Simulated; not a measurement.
Nb started on an In site and Nb started on an In site, 3.84 Å apart on the ideal sites in bixbyite In2O3, 80 atoms, charge 0 (first site at 0.534, 0.500, 0.250 in fractions of the cell)

All numbers come from an electronic-structure code (PAW, plane waves, no spin–orbit coupling) at the single k point (¼, ¼, ¼) without its symmetry partners. The atoms were relaxed with PBEsol in a fixed cell; other functionals are single points on those atoms unless said otherwise. The valence top and gap of the host come from its small cell on a dense mesh, with the band extrema sought between the mesh points, lined up by the mean potential, PBEsol gap 1.04 eV, r²SCAN gap 1.65 eV.

Relaxed structure:

```
Nb In O
1.0
    10.16144    0.00000    0.00000
     0.00000   10.16144    0.00000
     0.00000    0.00000   10.16144
Nb In O
2 30 48
Direct
  0.25213 0.25242 0.25154
  0.52998 0.50094 0.25323
  0.46764 0.99913 0.25162
  0.03299 0.99833 0.74920
  0.24502 0.47050 0.99348
  0.75053 0.03218 0.99813
  0.99934 0.24907 0.46749
  0.99789 0.75023 0.03187
  0.03265 0.50147 0.25004
  0.24945 0.03311 0.50130
  0.50271 0.24629 0.03278
  0.75011 0.52982 0.99938
  0.24849 0.96671 0.99959
  0.49929 0.25252 0.53342
  0.53284 0.99960 0.74895
  0.96755 0.00008 0.24873
  0.75178 0.24977 0.24848
  0.75175 0.46788 0.50095
  0.24988 0.53243 0.50251
  0.00014 0.74883 0.53356
  0.00028 0.24715 0.96512
  0.24923 0.75129 0.24956
  0.50078 0.75304 0.46874
  0.25026 0.24856 0.75121
  0.46778 0.50126 0.75127
  0.75003 0.75046 0.75182
  0.24964 0.75141 0.74851
  0.75104 0.75031 0.25110
  0.75040 0.24858 0.74807
  0.96506 0.49982 0.74999
  0.75219 0.96663 0.50082
  0.49823 0.75035 0.96752
  0.38479 0.16231 0.37891
  0.60423 0.35561 0.37235
  0.10998 0.15309 0.61599
  0.38572 0.38373 0.19476
  0.38694 0.60569 0.33854
  0.61549 0.11048 0.15442
  0.16420 0.37427 0.38649
  0.34515 0.38234 0.61449
  0.15276 0.61433 0.11095
  0.12467 0.33503 0.12115
  0.12545 0.11645 0.33646
  0.33586 0.12787 0.11512
  0.59664 0.64138 0.13052
  0.39063 0.84965 0.11816
  0.84435 0.88142 0.10968
  0.64535 0.38572 0.11457
  0.88167 0.10809 0.84445
  0.65303 0.12015 0.60539
  0.84828 0.11802 0.38852
  0.38220 0.11121 0.65229
  0.89015 0.34613 0.61783
  0.89013 0.15523 0.11698
  0.88430 0.38985 0.34561
  0.87831 0.60888 0.15337
  0.10907 0.84502 0.88155
  0.11756 0.60849 0.65452
  0.11600 0.38814 0.84658
  0.11388 0.65014 0.38241
  0.61955 0.88899 0.34669
  0.11774 0.88880 0.15369
  0.34640 0.88340 0.38932
  0.15401 0.88098 0.60829
  0.34502 0.62007 0.88813
  0.38867 0.34869 0.89362
  0.60991 0.15340 0.88002
  0.15491 0.11732 0.88899
  0.88911 0.65227 0.88179
  0.88167 0.88923 0.65411
  0.65227 0.88013 0.89255
  0.61087 0.84619 0.61965
  0.39019 0.65351 0.61506
  0.89275 0.84499 0.38102
  0.61747 0.61004 0.85179
  0.61778 0.39142 0.65155
  0.38070 0.89187 0.84598
  0.84391 0.61943 0.60903
  0.64694 0.61120 0.38507
  0.84488 0.37872 0.89140
```

Chemical potentials μ are those of reference phases of the elements at zero temperature by the same functional (the usual solids, diamond for C, grey Sn, and the molecules H2, N2, O2, F2, Cl2, Br2 and S8).

| functional | E(defect) − E(host) − Σ nμ + q·E_VBM (eV) | monopole (eV) | alignment (eV) | formation energy at E_F = VBM (eV) | moment (μB) | wall time, shared host |
| --- | --- | --- | --- | --- | --- | --- |
| PBEsol | -3.34 | 0.00 | 0.00 | -3.34 | 2.0 | 18 s on NVIDIA GB200 (relaxation) |
| r²SCAN | -2.67 | 0.00 | 0.00 | -2.67 | 2.0 | 13 s on NVIDIA GB200 |

r²SCAN one-electron levels near the gap (the ten most localised at most), from the host's valence top:

```
level (eV)  spin  filling  atoms sharing it  element of the atom with most weight
     -0.22    up     1.00              36.2                                spread
     -0.21  down     1.00              36.4                                spread
     -0.17    up     1.00              24.4                                spread
     -0.16  down     1.00              24.1                                spread
     -0.13    up     1.00              27.7                                spread
     -0.13    up     1.00              34.2                                spread
     -0.13  down     1.00              34.2                                spread
     -0.12  down     1.00              29.6                                spread
     -0.11    up     1.00              24.9                                spread
     -0.10  down     1.00              26.1                                spread
```

All elements are taken at their own reference at once; growth conditions shift these energies, within the limits that competing phases set.

One k point and a cell of this size can leave errors of several tenths of an eV in such numbers.

Replacing two In atoms by Nb is exothermic relative to the elemental solids with both functionals, at -3.34 eV in PBEsol and -2.67 eV in r²SCAN. The likely driving force is the strong affinity of Nb for oxygen: its 4d states mix with O 2p more effectively than the In valence states do, and the relaxed coordinates show the oxygen shells drawn in around both Nb atoms.

Nb has two more valence electrons than In, so the pair brings four extra electrons. The listed levels are filled, spread over many atoms and close to the valence top, as expected of O 2p host states, and none shows a deep Nb state in the gap. This suggests donor behaviour, with the extra electrons in conduction states or in Nb 4d states overlapping them. The moment of 2.0 μB fits one unpaired 4d electron on each Nb with the other two paired in the band, but spin-polarised band filling could give the same value. Whether the two Nb atoms attract each other remains open without the energy of separated substituents.
